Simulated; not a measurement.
**72-atom supercell of alpha-quartz SiO2 with displaced atoms, uniaxial strain +4.8 %**

Aim: forces and frontier levels of a cell whose atoms are off their sites, by PBEsol, HSE06 and r²SCAN.

Method: density functional theory, PAW datasets, plane waves.

### Step 1. The starting cell

72 atoms (24 Si, 48 O); a = 9.902 Å, b = 9.902 Å, c = 11.408 Å, α = 90.00°, β = 90.00°, γ = 120.00°. All atoms were shaken off their sites by about 0.12 Å along each axis.

Plan of the steps: (2) PBEsol single point at the single k point (¼, ¼, ¼), on 1 × NVIDIA GB300 with 8 threads of Arm Neoverse-V2; (3) HSE06 single point at the single k point (¼, ¼, ¼), on 1 × NVIDIA GB300 with 8 threads of Arm Neoverse-V2; (4) r²SCAN single point at the single k point (¼, ¼, ¼), on 1 × NVIDIA GB300 with 8 threads of Arm Neoverse-V2.

### Step 2. Single point with PBEsol

File in.yaml:

```yaml
crystal:
  lattice:
    - [9.901639, 0.000000, 0.000000]
    - [-4.950819, 8.575071, 0.000000]
    - [0.000000, 0.000000, 11.408402]
  atoms:
    - { symbol: Si, position: [0.252831, 0.002952, 0.181584] }
    - { symbol: Si, position: [0.233821, 0.001889, 0.666663] }
    - { symbol: Si, position: [0.214975, 0.486777, 0.173527] }
    - { symbol: Si, position: [0.228843, 0.511779, 0.662154] }
    - { symbol: Si, position: [0.733344, 0.997998, 0.145059] }
    - { symbol: Si, position: [0.721895, 0.009820, 0.663002] }
    - { symbol: Si, position: [0.714273, 0.505086, 0.154635] }
    - { symbol: Si, position: [0.757400, 0.517349, 0.672650] }
    - { symbol: Si, position: [0.983137, 0.217049, 0.349124] }
    - { symbol: Si, position: [0.988633, 0.201722, 0.831270] }
    - { symbol: Si, position: [0.997062, 0.755281, 0.317670] }
    - { symbol: Si, position: [0.005692, 0.715458, 0.829059] }
    - { symbol: Si, position: [0.501619, 0.248674, 0.334784] }
    - { symbol: Si, position: [0.529054, 0.266481, 0.815947] }
    - { symbol: Si, position: [0.499805, 0.721716, 0.324107] }
    - { symbol: Si, position: [0.484689, 0.730109, 0.838175] }
    - { symbol: Si, position: [0.271112, 0.272684, 0.991871] }
    - { symbol: Si, position: [0.254128, 0.250603, 0.503675] }
    - { symbol: Si, position: [0.256248, 0.777824, 0.995723] }
    - { symbol: Si, position: [0.263690, 0.774536, 0.491519] }
    - { symbol: Si, position: [0.754835, 0.274511, 0.004333] }
    - { symbol: Si, position: [0.746592, 0.251564, 0.510377] }
    - { symbol: Si, position: [0.760043, 0.752631, 0.991643] }
    - { symbol: Si, position: [0.774346, 0.762086, 0.518245] }
    - { symbol: O, position: [0.215786, 0.150292, 0.116776] }
    - { symbol: O, position: [0.211410, 0.127596, 0.605260] }
    - { symbol: O, position: [0.195773, 0.632811, 0.112527] }
    - { symbol: O, position: [0.198090, 0.623102, 0.613261] }
    - { symbol: O, position: [0.709548, 0.125454, 0.093141] }
    - { symbol: O, position: [0.728407, 0.144513, 0.622608] }
    - { symbol: O, position: [0.708572, 0.643501, 0.098572] }
    - { symbol: O, position: [0.724708, 0.651630, 0.597242] }
    - { symbol: O, position: [0.359737, 0.077535, 0.283513] }
    - { symbol: O, position: [0.404909, 0.086957, 0.782760] }
    - { symbol: O, position: [0.354647, 0.562914, 0.263430] }
    - { symbol: O, position: [0.362305, 0.561451, 0.769598] }
    - { symbol: O, position: [0.877790, 0.056890, 0.284231] }
    - { symbol: O, position: [0.864144, 0.071940, 0.757403] }
    - { symbol: O, position: [0.863502, 0.550242, 0.260567] }
    - { symbol: O, position: [0.865430, 0.581368, 0.795141] }
    - { symbol: O, position: [0.399193, 0.263968, 0.444894] }
    - { symbol: O, position: [0.438048, 0.311663, 0.943019] }
    - { symbol: O, position: [0.418831, 0.802369, 0.440521] }
    - { symbol: O, position: [0.404419, 0.781590, 0.925263] }
    - { symbol: O, position: [0.927310, 0.278700, 0.447351] }
    - { symbol: O, position: [0.943203, 0.305128, 0.946286] }
    - { symbol: O, position: [0.936434, 0.807182, 0.441429] }
    - { symbol: O, position: [0.922708, 0.792592, 0.931939] }
    - { symbol: O, position: [0.109882, 0.197324, 0.386972] }
    - { symbol: O, position: [0.117366, 0.180824, 0.908896] }
    - { symbol: O, position: [0.125866, 0.695219, 0.405005] }
    - { symbol: O, position: [0.136878, 0.701260, 0.899718] }
    - { symbol: O, position: [0.620883, 0.198667, 0.378694] }
    - { symbol: O, position: [0.623641, 0.189899, 0.896154] }
    - { symbol: O, position: [0.632023, 0.727520, 0.391517] }
    - { symbol: O, position: [0.656179, 0.729054, 0.904366] }
    - { symbol: O, position: [0.064453, 0.345084, 0.213328] }
    - { symbol: O, position: [0.068195, 0.372810, 0.740595] }
    - { symbol: O, position: [0.092883, 0.875469, 0.235886] }
    - { symbol: O, position: [0.068249, 0.874272, 0.734761] }
    - { symbol: O, position: [0.567074, 0.354690, 0.220269] }
    - { symbol: O, position: [0.572391, 0.362567, 0.723658] }
    - { symbol: O, position: [0.577188, 0.865414, 0.220696] }
    - { symbol: O, position: [0.596272, 0.880041, 0.728157] }
    - { symbol: O, position: [0.302849, 0.423307, 0.064879] }
    - { symbol: O, position: [0.301706, 0.436908, 0.548572] }
    - { symbol: O, position: [0.296303, 0.948491, 0.060270] }
    - { symbol: O, position: [0.277771, 0.902590, 0.556976] }
    - { symbol: O, position: [0.792481, 0.418449, 0.073514] }
    - { symbol: O, position: [0.792854, 0.393855, 0.559637] }
    - { symbol: O, position: [0.810685, 0.927696, 0.066346] }
    - { symbol: O, position: [0.801501, 0.936121, 0.562033] }
  symmetry: { detect: false }
kpoints:
  mp_grid: { grid: [1, 1, 1], shift: [0.25, 0.25, 0.25] }
hamiltonian:
  xc: pbesol
scf:
  occupations: { method: fermi_dirac, width: 0.01 }
output:
  forces: true
  eigenvalues: true
  stress: true
  populations: true
  eigenstates: { kpoints: [[0.25, 0.25, 0.25]], e_range: [-6.0, 6.0], localisation: true }
```

### Step 3. Single point with HSE06

Changes to in.yaml since step 2:

```diff
@@ -82,3 +82,3 @@
 hamiltonian:
-  xc: pbesol
+  xc: hse06
 scf:
@@ -88,3 +88,2 @@
   eigenvalues: true
-  stress: true
   populations: true
```

### Step 4. Single point with r²SCAN

Changes to in.yaml since step 3:

```diff
@@ -82,3 +82,3 @@
 hamiltonian:
-  xc: hse06
+  xc: r2scan
 scf:
```

**Question.** What will these runs give? Wanted: for each run, top filled to lowest empty; pressure; force change.

**Answer**, as computed:

| level | time | top filled to lowest empty (eV) | pressure (GPa) | force change (eV/Å rms) |
| --- | --- | --- | --- | --- |
| PBEsol | 3.3 s (GPU) | 0.95 | 4.61 | 0 |
| HSE06 | 20 s (GPU) | 2.64 | - | 0.202 |
| r²SCAN | 5.6 s (GPU) | 1.55 | - | 0.148 |

**In words.** At the same k points, PBEsol gives a spacing 1.69 eV smaller and r²SCAN gives a spacing 1.10 eV smaller than the 2.64 eV of HSE06. Exact exchange costs time: HSE06 ran about 6.1 times as long as PBEsol on the same kind of device. HSE06 forces are 1 % stiffer than those of PBEsol by the slope, and differ by 0.20 eV/Å rms. With one k point the spacing samples only the states that fold onto it, so it can exceed the gap over the zone.
